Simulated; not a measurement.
H interstitial in YbTl3, calculated

All numbers are calculated (r2SCAN, no spin polarisation, no spin-orbit coupling; PAW set soft_2, 500 eV, k-mesh 2×2×2 shifted by half a step), not measured.

The relaxed host crystal (no gap at this level of theory):

```yaml
crystal:
  lattice:
    - [4.76251, 0.00000, 0.00000]
    - [0.00000, 4.76251, 0.00000]
    - [0.00000, 0.00000, 4.76251]
  atoms:
    - { symbol: Yb, position: [0.00000, 0.00000, 0.00000] }
    - { symbol: Tl, position: [0.00000, 0.50000, 0.50000] }
    - { symbol: Tl, position: [0.50000, 0.50000, 0.00000] }
    - { symbol: Tl, position: [0.50000, 0.00000, 0.50000] }
```

Supercell of 32 atoms, rows of the matrix [[0,-2,0],[2,0,0],[0,0,2]] times the cell vectors; H interstitial at (0.000, 0.000, 0.500) in fractions of the cell above. Atoms are relaxed at the host's cell, from a start shaken by 0.05 Å near the defect.

**Question.** How does the lattice relax around the defect?

**Answer.** Nearest atoms to the added H: relaxed Yb 2.14 Å, Yb 2.14 Å, Tl 2.34 Å, Tl 2.35 Å, Tl 2.99 Å, Tl 3.00 Å.

```
charge  gap of the cell on the mesh (eV)
     0                              0.00
```

Formation energy of the neutral defect: 0.02 eV, taking atoms from and to the elements' standard states (no corrections for gases), so it belongs to those chemical potentials alone.

Relaxed cell at charge 0:

```
YbTl3 H_i charge 0
1.0
     0.0000   -9.5250    0.0000
     9.5250    0.0000    0.0000
     0.0000    0.0000    9.5250
Yb Tl H
8 24 1
Direct
  0.5020 0.0005 0.9772
  0.5022 0.0007 0.5220
  0.0010 0.0010 0.0321
  0.0008 0.0012 0.4670
  0.5002 0.5007 0.0119
  0.5002 0.5005 0.4871
  0.0001 0.5026 0.9768
  0.0001 0.5024 0.5224
  0.2712 0.0079 0.2498
  0.2395 0.9958 0.7495
  0.7183 0.0033 0.2496
  0.7628 0.0056 0.7496
  0.2518 0.4940 0.2495
  0.2592 0.5123 0.7497
  0.7534 0.4994 0.2494
  0.7411 0.4969 0.7494
  0.2506 0.2512 0.9888
  0.2508 0.2514 0.5104
  0.7535 0.2502 0.0105
  0.7534 0.2504 0.4886
  0.2498 0.7538 0.0105
  0.2499 0.7537 0.4886
  0.7529 0.7531 0.9938
  0.7528 0.7531 0.5052
  0.4928 0.2516 0.2492
  0.5133 0.2584 0.7497
  0.0085 0.2715 0.2496
  0.9940 0.2403 0.7495
  0.5007 0.7542 0.2497
  0.4955 0.7426 0.7496
  0.0018 0.7180 0.2495
  0.0065 0.7627 0.7496
  0.9612 0.9606 0.2497
```

Caveats: 4f shell without a U, which puts 4f levels too near the Fermi level; small supercell, so energies and levels can be off by tenths of an eV; one random start near the defect, so other minima are possible.

Wall times, where recorded: r2SCAN single point (32 atoms), 13 s; r2SCAN cell relaxation (4 atoms), 19 s; r2SCAN relaxation (33 atoms), 16 min. They ran on 8 threads of Arm Neoverse V1. Launch command: `dft run input.yaml --threads 8 --pin off --max-ram 14336MiB --backend cpu --events-out ev --progress --plain --runs-dir out`. The times give a sense of scale, and aren't a controlled comparison. The machines were shared, so the times are rough. The program was a development build.
